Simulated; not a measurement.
NaFeO2-type KLuSe2

The computed numbers are results of PBE, scalar-relativistic (no spin polarisation) in a plane-wave PAW code at 420 eV, 10×10×10 k-mesh, Gaussian smearing of 0.05 eV. The datasets are the program's generated set soft_2.

```cif
data_structure
_symmetry_space_group_name_H-M 'P 1'
_symmetry_Int_Tables_number 1
_cell_length_a 8.0315
_cell_length_b 8.0315
_cell_length_c 8.0315
_cell_angle_alpha 29.872
_cell_angle_beta 29.872
_cell_angle_gamma 29.872
_cell_volume 113.82
loop_
_atom_site_label
_atom_site_type_symbol
_atom_site_fract_x
_atom_site_fract_y
_atom_site_fract_z
_atom_site_occupancy
K1 K 0.50000 0.50000 0.50000 1
Lu1 Lu 0.00000 0.00000 0.00000 1
Se1 Se 0.26602 0.26602 0.26602 1
Se2 Se 0.73398 0.73398 0.73398 1
```

The cell came from substitution into a structure type; whether the compound takes it is for experiment to say.

Problem. Which orbitals make up the states within about 0.6 eV of each band edge?

Solution. Valence edge: Se 4p 94 %. Conduction edge: Lu 5d 81 %, Se 4p 9 %. Shares are among the projected shells; the gap is 1.99 eV.

Density of states (tetrahedra, averaged over 0.4 eV; states/eV per cell of 4 atoms; energy in eV from the Fermi level):

```tsv
E (eV)	DOS
-5.25	35.0
-4.85	0.0
-4.45	1.4
-4.05	3.6
-3.65	2.9
-3.25	2.2
-2.85	3.8
-2.45	7.6
-2.05	4.5
-1.65	3.1
-1.25	1.0
-0.85	0.0
-0.45	0.0
-0.05	0.0
0.35	0.0
0.75	0.0
1.15	0.5
1.55	1.5
1.95	2.2
2.35	2.2
2.75	2.2
3.15	3.4
3.55	5.1
3.95	3.1
```

Formal charges K⁺, Lu³⁺, Se²⁻ balance and leave closed shells on every ion, so a band insulator is expected, and the gap is 1.99 eV.

The lowest excitation takes an electron from Se back to Lu, as in polar semiconductors.

Kohn–Sham gaps of semilocal functionals lie under measured ones, often by a third or more. Scalar-relativistic only: spin–orbit splittings of the heavy atoms' levels are missing.

Run time: the PBE single point behind this (4 atoms in its input) took 87 s (wall time) on 2 threads of Arm Neoverse V1, with a peak memory of 1.3 GiB. The command was `dft run input.yaml --threads 2 --pin off --max-ram 2662MiB --backend cpu --events-out ev --progress --plain --runs-dir out`. The host was shared with other jobs. The program was a development build.
